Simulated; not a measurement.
# W, fcc: geometry optimisation

Method: DFT, RPBE, plane waves (420 eV) with PAW, scalar-relativistic. (PAW data from PBE, frozen cores regenerated.)

k-point mesh 14×14×14, Fermi-Dirac smearing 0.1 eV, no spin polarisation. Cell and atoms relax.

Starting structure:

```yaml
crystal:
  lattice:
    - [0.0, 1.9936234741, 1.9936234741]
    - [1.9936234741, 0.0, 1.9936234741]
    - [1.9936234741, 1.9936234741, 0.0]
  atoms:
    - { symbol: W, position: [0.0, 0.0, 0.0] }
hamiltonian:
  xc: rpbe
  pseudopotentials:
    kind: paw
    paw:
      W: "pseudopotentials/W.paw"
basis:
  ecutwfc: 420
  fft_grid_basis: typed
kpoints:
  mp_grid: { grid: [14, 14, 14], shift: [0, 0, 0] }
magnetization:
  spin_polarized: false
scf:
  occupations: { method: fermi_dirac, width: 0.1 }
relax:
  max_steps: 60
  f_tol: 0.01
  cell: {}
```

Question: What cell does the relaxation end in?

Answer: Fm-3m with a = 4.055 Å; 16.67 Å³ per atom against 15.85 at the start (5.2 %).

Question: How much energy does the relaxation gain?

Answer: 38.0 meV per atom.

Path of the relaxation (the plane waves are chosen anew near the end, which can shift the energy a little):

```json
{"step": "0", "E − E(final) (meV/atom)": "38.02", "V (Å³/atom)": "15.847", "P (GPa)": "15.40", "max force (eV/Å)": "0.000"}
{"step": "1", "E − E(final) (meV/atom)": "1.26", "V (Å³/atom)": "16.799", "P (GPa)": "-2.02", "max force (eV/Å)": "0.000"}
{"step": "2", "E − E(final) (meV/atom)": "0.41", "V (Å³/atom)": "16.683", "P (GPa)": "-0.16", "max force (eV/Å)": "0.000"}
{"step": "3", "E − E(final) (meV/atom)": "0.40", "V (Å³/atom)": "16.673", "P (GPa)": "0.00", "max force (eV/Å)": "0.000"}
{"step": "4", "E − E(final) (meV/atom)": "0.00", "V (Å³/atom)": "16.673", "P (GPa)": "0.00", "max force (eV/Å)": "0.000"}
```

Cost: the RPBE relaxation behind this needed 3.5 s on 2 threads of Arm Neoverse V1. Launch command: `dft run input.yaml --threads 2 --pin off --max-ram 5120MiB --backend cpu --events-out ev --progress --plain --runs-dir out`. The host was shared with other jobs. The program was a development build.
